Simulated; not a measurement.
# A two-dimensional sheet of HfSeS of the 1T type: a line through a two-coordinate scan

Aim: follow the energy of a two-dimensional sheet of HfSeS of the 1T type (3 atoms in the cell) along one coordinate, lattice constant a of the sheet (both vectors scaled alike), with the other held at thickness: height of S2 above Se3, all heights scaled alike = 2.904 Å.

Computed with an electronic-structure code (DFT PBE+D3(BJ), scalar-relativistic, plane waves, PAW, unless a step's input says otherwise).

18 further runs of the same task are left out: 18 set aside as unsound or not needed.

### 1 The starting structure

Symmetry: P3m1, No. 156, trigonal system. The conventional cell has a = 3.492 Å, b = 3.492 Å, c = 32.000 Å, α = 90.00°, β = 90.00°, γ = 120.00°. Around Hf (site symmetry 3m) lie 3 S at 2.42 Å and 3 Se at 2.55 Å. S (site symmetry 3m) has 3 Hf at 2.42 Å as nearest neighbours. Se (site symmetry 3m) is surrounded by 3 Hf at 2.55 Å.

As a file:

```
Hf S Se
1.0
     3.49200    0.00000    0.00000
    -1.74600    3.02416    0.00000
     0.00000    0.00000   32.00000
Hf S Se
1 1 1
Direct
  0.00000 0.00000 0.50227
  0.33333 0.66667 0.54416
  0.66667 0.33333 0.45341
```

This is the geometry of the first run shown, built on a cell relaxed beforehand with the same method.

### 2 The scan

Atoms count from 1 in the order of the input.

The lattice constant and the thickness of a sheet are varied, nothing relaxed.

First coordinate, lattice constant a of the sheet (both vectors scaled alike): 7 values from 3.492 to 3.859 Å. Second coordinate, thickness: height of S2 above Se3, all heights scaled alike: 7 values from 2.839 to 3.233 Å.

Nothing else is relaxed. Points are written as (first, second).

### 3 Grid point (3.492 Å, 2.904 Å)

Along c the cell is not periodic, so the sheet has no images above or below.

File input.yaml:

```yaml
crystal:
  lattice:
    - [3.492, 0.0, 0.0]
    - [-1.746, 3.02416071, 0.0]
    - [0.0, 0.0, 32.0]
  atoms:
    - { symbol: Hf, position: [0.0, 0.0, 0.5022738977] }
    - { symbol: S, position: [0.3333333333, 0.6666666667, 0.5441588176] }
    - { symbol: Se, position: [0.6666666667, 0.3333333333, 0.4534088176] }
  periodic: [true, true, false]
basis:
  ecutwfc: 420
kpoints:
  mp_grid: { grid: [9, 9, 1] }
hamiltonian:
  xc: pbe
  dispersion: d3bj
scf:
  occupations: { method: gaussian, width: 0.02 }
output:
  forces: true
  stress: true
  eigenvalues: true
```

Command:

```sh
> dft run input.yaml --threads 1 --pin off --max-ram 3072MiB --backend cpu --events-out ev --progress --plain --runs-dir out
```

Output, shortened:

```text
Warning: RAYON_NUM_THREADS=1 ignored (pool sized by the plan → 1); use --threads N
[...]
Pseudopotentials: kind: paw
Pseudopotential: Hf, paw, valence charge 26, recommended cutoff 420 eV (normal), Hf.paw
Pseudopotential: S, paw, valence charge 6, recommended cutoff 420 eV (normal), S.paw
Pseudopotential: Se, paw, valence charge 16, recommended cutoff 420 eV (normal), Se.paw
Functional definition: PBE
[...]
Crystal: 3 atoms, lattice volume = 337.932 Å³
Basis set: ecut = 420 eV, 6593 PW (Γ), exchange–correlation on 48×48×432 points (8 copies of the dense FFT grid, shifted against one another)
Bands: 29, of which v1, the nominal top of the filled ones, is band 24 counted from 1 (23 counted from 0)
Symmetry: 6 space group operations
Space group: P3m1 (ITA 156), of the structure as read, at distance tolerance 7.0e-5 Å
k-points: 12 of 81 (time reversal used)
[...]
SCF iter   1: F=—  HF=-22097.112365 eV  |F-HF|=—  |Δ(HF+E_count)|=         —  Δρ=1.14e-3  dr2=4.01e-2  ethr=1.77e-3  ⟨swp⟩=13.9  Hψ=2464  notcnv=0
[...]
SCF iter   8: F=-22097.108829 eV  HF=-22097.108829 eV  |F-HF|=4.48e-8  |Δ(HF+E_count)|=   3.50e-7  Δρ=3.04e-6  dr2=2.67e-8  ethr=2.08e-10  ⟨swp⟩=18.1  Hψ=2353  notcnv=0
[...]
SCF converged after 8 iterations
Free energy (F): -22097.108829 eV
[...]
E sigma→0 (E₀):  -22097.108829 eV
Fermi energy:    -5.093073 eV
[...]
--- Forces (eV/Å), atoms counted from 1 ---
  atom   1  Hf    -0.00000000     0.00000000     0.06101260
  atom   2  S      0.00000000     0.00000000     2.04750744
  atom   3  Se    -0.00000000    -0.00000000    -2.10851844
[...]
--- 2D stress c σ (N/m, compression-positive) ---
       10.847232       0.000000       0.000000
        0.000000      10.847232       0.000000
        0.000000       0.000000       0.000000
  P = ½ c Tr σ = 10.8472 N/m
--- Band table (eV; the first three rows and the last of 12) ---
[...]
```

Run time: 14 s. Hardware: 1 thread of Arm Neoverse V1, shared host; peak memory 0.5 GiB.

Read from this run: gap on the mesh 0.41 eV (a mesh can miss band crossings, so it may be none).

### 4 The run at (3.553 Å, 2.904 Å)

input.yaml, as its differences from that of step 3:

```diff
@@ -2,4 +2,4 @@
   lattice:
-    - [3.492, 0.0, 0.0]
-    - [-1.746, 3.02416071, 0.0]
+    - [3.553, 0.0, 0.0]
+    - [-1.7765, 3.0769882596, 0.0]
     - [0.0, 0.0, 32.0]
```

Command:

```sh
> dft run input.yaml --threads 1 --pin off --max-ram 3072MiB --backend cpu --events-out ev --progress --plain --runs-dir out
```

Output, shortened:

```text
Warning: RAYON_NUM_THREADS=1 ignored (pool sized by the plan → 1); use --threads N
[...]
[... 5 set-up lines as earlier in the session ...]
[...]
Crystal: 3 atoms, lattice volume = 349.841 Å³
Basis set: ecut = 420 eV, 6773 PW (Γ), exchange–correlation on 48×48×432 points (8 copies of the dense FFT grid, shifted against one another)
Bands: 29, of which v1, the nominal top of the filled ones, is band 24 counted from 1 (23 counted from 0)
[... 2 set-up lines as earlier in the session ...]
k-points: 12 of 81 (time reversal used)
[...]
SCF iter   1: F=—  HF=-22097.321172 eV  |F-HF|=—  |Δ(HF+E_count)|=         —  Δρ=9.91e-4  dr2=2.82e-2  ethr=1.77e-3  ⟨swp⟩=13.5  Hψ=2396  notcnv=0
[...]
SCF iter   7: F=-22097.320114 eV  HF=-22097.320113 eV  |F-HF|=2.58e-7  |Δ(HF+E_count)|=   1.69e-7  Δρ=6.43e-6  dr2=9.98e-8  ethr=2.08e-10  ⟨swp⟩=16.5  Hψ=2781  notcnv=0
[...]
SCF converged after 7 iterations
Free energy (F): -22097.320114 eV
[...]
E sigma→0 (E₀):  -22097.320114 eV
Fermi energy:    -5.171445 eV
[...]
--- Forces (eV/Å), atoms counted from 1 ---
  atom   1  Hf     0.00000000     0.00000000     0.08882266
  atom   2  S      0.00000000     0.00000000     1.55777385
  atom   3  Se     0.00000000    -0.00000000    -1.64665744
[...]
--- 2D stress c σ (N/m, compression-positive) ---
        7.430341       0.000000       0.000000
        0.000000       7.430341       0.000000
        0.000000       0.000000       0.000000
  P = ½ c Tr σ = 7.4303 N/m
--- Band table (eV; the first three rows and the last of 12) ---
[...]
```

It took 15 s on 1 thread of Arm Neoverse V1, shared host; peak memory 0.5 GiB.

This gives gap on the mesh 0.61 eV (a mesh can miss band crossings, so it may be none).

### 5 Point (3.614 Å, 2.904 Å)

input.yaml, as its differences from that of step 4:

```diff
@@ -2,4 +2,4 @@
   lattice:
-    - [3.553, 0.0, 0.0]
-    - [-1.7765, 3.0769882596, 0.0]
+    - [3.614, 0.0, 0.0]
+    - [-1.807, 3.1298158093, 0.0]
     - [0.0, 0.0, 32.0]
```

Command:

```sh
> dft run input.yaml --threads 1 --pin off --max-ram 3072MiB --backend cpu --events-out ev --progress --plain --runs-dir out
```

Output, shortened:

```text
[...]
SCF converged after 7 iterations
Free energy (F): -22097.459536 eV
[...]
E sigma→0 (E₀):  -22097.459536 eV
Fermi energy:    -5.244358 eV
[...]
--- Forces (eV/Å), atoms counted from 1 ---
  atom   1  Hf     0.00000000    -0.00000000     0.11154591
  atom   2  S      0.00000000    -0.00000000     1.11582649
  atom   3  Se    -0.00000000     0.00000000    -1.22736836
[...]
--- 2D stress c σ (N/m, compression-positive) ---
        4.446044       0.000000       0.000000
        0.000000       4.446044       0.000000
        0.000000       0.000000       0.000000
  P = ½ c Tr σ = 4.4460 N/m
--- Band table (eV; the first three rows and the last of 12) ---
[...]
```

It took 15 s on 1 thread of Arm Neoverse V1, shared host; peak memory 0.51 GiB.

This gives gap on the mesh 0.78 eV; ionisation potential 5.61 eV (top face), 5.66 eV (bottom face); electron affinity 4.82 eV (top face), 4.88 eV (bottom face).

### 6 Point (3.675 Å, 2.904 Å)

input.yaml, as its differences from that of step 5:

```diff
@@ -2,4 +2,4 @@
   lattice:
-    - [3.614, 0.0, 0.0]
-    - [-1.807, 3.1298158093, 0.0]
+    - [3.675, 0.0, 0.0]
+    - [-1.8375, 3.1826433589, 0.0]
     - [0.0, 0.0, 32.0]
```

Command:

```sh
> dft run input.yaml --threads 1 --pin off --max-ram 3072MiB --backend cpu --events-out ev --progress --plain --runs-dir out
```

Output, shortened:

```text
[...]
SCF converged after 7 iterations
Free energy (F): -22097.534305 eV
[...]
E sigma→0 (E₀):  -22097.534305 eV
Fermi energy:    -5.312247 eV
[...]
--- Forces (eV/Å), atoms counted from 1 ---
  atom   1  Hf     0.00000000    -0.00000000     0.12919100
  atom   2  S      0.00000000    -0.00000000     0.71798753
  atom   3  Se     0.00000000     0.00000000    -0.84716378
[...]
--- 2D stress c σ (N/m, compression-positive) ---
        1.843251       0.000000       0.000000
        0.000000       1.843251       0.000000
        0.000000       0.000000       0.000000
  P = ½ c Tr σ = 1.8433 N/m
--- Band table (eV; the first three rows and the last of 12) ---
[...]
```

Wall time 15 s (1 thread of Arm Neoverse V1, shared host); peak memory 0.52 GiB.

Read from this run: gap on the mesh 0.94 eV; ionisation potential 5.76 eV (top face), 5.81 eV (bottom face); electron affinity 4.82 eV (top face), 4.87 eV (bottom face).

### 7 Grid point (3.737 Å, 2.904 Å)

input.yaml, as its differences from that of step 6:

```diff
@@ -2,4 +2,4 @@
   lattice:
-    - [3.675, 0.0, 0.0]
-    - [-1.8375, 3.1826433589, 0.0]
+    - [3.737, 0.0, 0.0]
+    - [-1.8685, 3.2363369339, 0.0]
     - [0.0, 0.0, 32.0]
```

Command:

```sh
> dft run input.yaml --threads 1 --pin off --max-ram 3072MiB --backend cpu --events-out ev --progress --plain --runs-dir out
```

Output, shortened:

```text
Warning: RAYON_NUM_THREADS=1 ignored (pool sized by the plan → 1); use --threads N
[...]
[... 5 set-up lines as earlier in the session ...]
[...]
Crystal: 3 atoms, lattice volume = 387.014 Å³
Basis set: ecut = 420 eV, 7595 PW (Γ), exchange–correlation on 50×50×432 points (8 copies of the dense FFT grid, shifted against one another)
Bands: 29, of which v1, the nominal top of the filled ones, is band 24 counted from 1 (23 counted from 0)
[... 1 set-up line as earlier in the session ...]
Space group: P3m1 (ITA 156), of the structure as read, at distance tolerance 7.3e-5 Å
k-points: 12 of 81 (time reversal used)
[...]
SCF iter   1: F=—  HF=-22097.549808 eV  |F-HF|=—  |Δ(HF+E_count)|=         —  Δρ=9.05e-4  dr2=1.66e-2  ethr=1.77e-3  ⟨swp⟩=13.2  Hψ=2224  notcnv=0
[...]
SCF iter   7: F=-22097.550786 eV  HF=-22097.550786 eV  |F-HF|=8.81e-8  |Δ(HF+E_count)|=   5.81e-7  Δρ=5.61e-6  dr2=9.60e-8  ethr=2.08e-10  ⟨swp⟩=15.5  Hψ=2269  notcnv=0
[...]
SCF converged after 7 iterations
Free energy (F): -22097.550786 eV
[...]
E sigma→0 (E₀):  -22097.550786 eV
Fermi energy:    -5.376402 eV
[...]
--- Forces (eV/Å), atoms counted from 1 ---
  atom   1  Hf     0.00000000     0.00000000     0.14226281
  atom   2  S      0.00000000     0.00000000     0.35575586
  atom   3  Se     0.00000000    -0.00000000    -0.49797656
[...]
--- 2D stress c σ (N/m, compression-positive) ---
       -0.454803       0.000000       0.000000
        0.000000      -0.454803       0.000000
        0.000000       0.000000       0.000000
  P = ½ c Tr σ = -0.4548 N/m
--- Band table (eV; the first three rows and the last of 12) ---
[...]
```

Run time: 14 s. Hardware: 1 thread of Arm Neoverse V1, shared host; peak memory 0.51 GiB.

From the log: gap on the mesh 1.07 eV; ionisation potential 5.89 eV (top face), 5.93 eV (bottom face); electron affinity 4.82 eV (top face), 4.86 eV (bottom face).

### 8 Grid point (3.859 Å, 2.904 Å)

input.yaml, as its differences from that of step 7:

```diff
@@ -2,4 +2,4 @@
   lattice:
-    - [3.737, 0.0, 0.0]
-    - [-1.8685, 3.2363369339, 0.0]
+    - [3.859, 0.0, 0.0]
+    - [-1.9295, 3.3419920332, 0.0]
     - [0.0, 0.0, 32.0]
```

Command:

```sh
> dft run input.yaml --threads 1 --pin off --max-ram 3072MiB --backend cpu --events-out ev --progress --plain --runs-dir out
```

Output, shortened:

```text
Warning: RAYON_NUM_THREADS=1 ignored (pool sized by the plan → 1); use --threads N
[...]
[... 5 set-up lines as earlier in the session ...]
[...]
Crystal: 3 atoms, lattice volume = 412.696 Å³
Basis set: ecut = 420 eV, 8123 PW (Γ), exchange–correlation on 54×54×432 points (8 copies of the dense FFT grid, shifted against one another)
Bands: 29, of which v1, the nominal top of the filled ones, is band 24 counted from 1 (23 counted from 0)
[... 1 set-up line as earlier in the session ...]
Space group: P3m1 (ITA 156), of the structure as read, at distance tolerance 7.4e-5 Å
k-points: 12 of 81 (time reversal used)
[...]
SCF iter   1: F=—  HF=-22097.435075 eV  |F-HF|=—  |Δ(HF+E_count)|=         —  Δρ=1.03e-3  dr2=1.94e-2  ethr=1.77e-3  ⟨swp⟩=13.2  Hψ=2108  notcnv=0
[...]
SCF iter   8: F=-22097.431628 eV  HF=-22097.431628 eV  |F-HF|=2.41e-8  |Δ(HF+E_count)|=   1.64e-7  Δρ=2.23e-6  dr2=2.36e-8  ethr=2.08e-10  ⟨swp⟩=5.4  Hψ=1438  notcnv=0
[...]
SCF converged after 8 iterations
Free energy (F): -22097.431628 eV
[...]
E sigma→0 (E₀):  -22097.431628 eV
Fermi energy:    -5.490351 eV
[...]
--- Forces (eV/Å), atoms counted from 1 ---
  atom   1  Hf     0.00000000     0.00000000     0.15527939
  atom   2  S      0.00000000     0.00000000    -0.24550734
  atom   3  Se    -0.00000000    -0.00000000     0.09024817
[...]
--- 2D stress c σ (N/m, compression-positive) ---
       -4.106195       0.000000       0.000000
       -0.000000      -4.106195       0.000000
        0.000000       0.000000       0.000000
  P = ½ c Tr σ = -4.1062 N/m
--- Band table (eV; the first three rows and the last of 12) ---
[...]
```

Wall time 16 s (1 thread of Arm Neoverse V1, shared host); peak memory 0.54 GiB.

This gives gap on the mesh 1.29 eV; ionisation potential 6.12 eV (top face), 6.15 eV (bottom face); electron affinity 4.83 eV (top face), 4.86 eV (bottom face).

### 9 What came out

| lattice constant a of the sheet (both vectors scaled alike) (Å) | step | energy (meV/atom) | slope (meV/atom per Å) | band gap on the k-mesh (eV) |
| --- | --- | --- | --- | --- |
| 3.492 | 3 | 147 | −1365 | 0.41 |
| 3.553 | 4 | 77 | −951 | 0.61 |
| 3.614 | 5 | 30 | −579 | 0.78 |
| 3.675 | 6 | 5 | −244 | 0.94 |
| 3.737 | 7 | 0 | 61 | 1.07 |
| 3.798 | – | 12 | 330 | 1.19 |
| 3.859 | 8 | 40 | 571 | 1.29 |

Energies count from the lowest point of the line. Rows without a step come from runs not printed here or follow by symmetry. Slopes come from the forces (and the stress, where the cell changes), not from differences of energies.

In words: The lowest point of the line is at 3.737 Å. A fit to energies and slopes at the lowest point and its two neighbours puts the minimum at 3.7239 Å, with a curvature of about 4800 meV/atom per Å². The highest point computed, at 3.492 Å, lies 147 meV/atom above the lowest. This is one cut through a surface in two coordinates; the map's lowest point lies off it. The gap on the mesh closes on part of the grid. These runs have no spin-orbit coupling; with Hf it would split and shift bands.

These are semilocal Kohn-Sham gaps, which aren't the measured quantity. Such gaps usually fall short of the measured ones.
